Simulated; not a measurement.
# ZnGeAs2: the cell at several levels of theory

The task here is to estimate one member of a computed series from the others.

Program: an electronic-structure code. PAW datasets, plane waves, zero pressure. Values at 0 K without nuclear motion; spin polarisation is off, and the phase may be a hypothetical one.

**The system as given**

This is the cell as the run starts from it, not yet at rest; its lengths are not the crystal's.

Space group R3m (No. 160), trigonal; a = 3.868 Å, c = 18.948 Å in the conventional setting, 20.46 Å³ an atom. Zn has 4 As at 2.37 Å; Ge has 4 As at 2.37 Å; As has 3 Zn at 2.37 Å and 1 Ge at 2.37 Å; As has 3 Ge at 2.37 Å and 1 Zn at 2.37 Å.

Structure file:

```cif
data_structure
_symmetry_space_group_name_H-M 'P 1'
_symmetry_Int_Tables_number 1
_cell_length_a 6.6991
_cell_length_b 6.6991
_cell_length_c 6.6991
_cell_angle_alpha 33.557
_cell_angle_beta 33.557
_cell_angle_gamma 33.557
_cell_volume 81.83
loop_
_atom_site_label
_atom_site_type_symbol
_atom_site_fract_x
_atom_site_fract_y
_atom_site_fract_z
_atom_site_occupancy
Zn1 Zn 0.00000 0.00000 0.00000 1
Ge1 Ge 0.50000 0.50000 0.50000 1
As1 As 0.37500 0.37500 0.37500 1
As2 As 0.87500 0.87500 0.87500 1
```

The first run:

The input, input.yaml:

```yaml
crystal:
  lattice:
    - [1.9338721519, 1.1165216075, 6.316]
    - [-1.9338721519, 1.1165216075, 6.316]
    - [0.0, -2.233043215, 6.316]
  atoms:
    - { symbol: Zn, position: [1.0, 0.0, 0.0] }
    - { symbol: Ge, position: [0.5, 0.5, 0.5] }
    - { symbol: As, position: [0.375, 0.375, 0.375] }
    - { symbol: As, position: [0.875, 0.875, 0.875] }
kpoints:
  mp_grid: { grid: [8, 8, 8] }
hamiltonian:
  xc: pbe
scf:
  occupations: { method: fermi_dirac, width: 0.02 }
relax:
  f_tol: 0.005
  cell: {}
output:
  write_density: true
  write_potential: true
  elf: true
  volumetric_format: npy
```

Command:

```sh
$ dft run input.yaml --threads 2 --pin off --max-ram 2211MiB --backend cpu --events-out ev --progress --plain --runs-dir out
```

Among the steps run: Relaxation with PBE; r2SCAN: cell and atoms; PBEsol: cell and atoms; Relaxing with LDA; HSE06: cell and atoms.

One of the session's tables, all rows but one given; the rest of the session is left out.

```
 level  a (Å)   c (Å)  volume (Å³/atom)
   PBE  4.074  19.775            23.687
r2SCAN  4.023  19.510            22.785
PBEsol      ?       ?                 ?
   LDA  3.972  19.226            21.889
 HSE06  4.059  19.505            23.188
```

Q: Estimate the row for PBEsol from the others.

The run gave: a (Å): 4.012; c (Å): 19.425; volume (Å³/atom): 22.564. In the column «a (Å)» it lies between LDA (3.972) and r2SCAN (4.023).

In words: The first relaxation changed the volume by +15.8 % from the start. The volume runs from LDA (least) to PBE (most), a spread of 8.2 %, or 2.7 % in length if all axes shared it alike. The meshes differ: PBE 8×8×8, r2SCAN 6×6×6, PBEsol 6×6×6, LDA 6×6×6, HSE06 4×4×4.

To keep in mind: Warnings in the runs' records: filled band counts differ across k points.

Wall-clock times with 4 atoms in the input: PBEsol relaxation, 27 s; LDA relaxation, 28 s; r2SCAN relaxation, 74 s; PBE relaxation, 1.7 min; HSE06 relaxation, 6 min. They ran on 2 threads of Arm Neoverse V1. Each time covers all that its run computed. The hosts were shared, so the times are rough. The program was a development build.
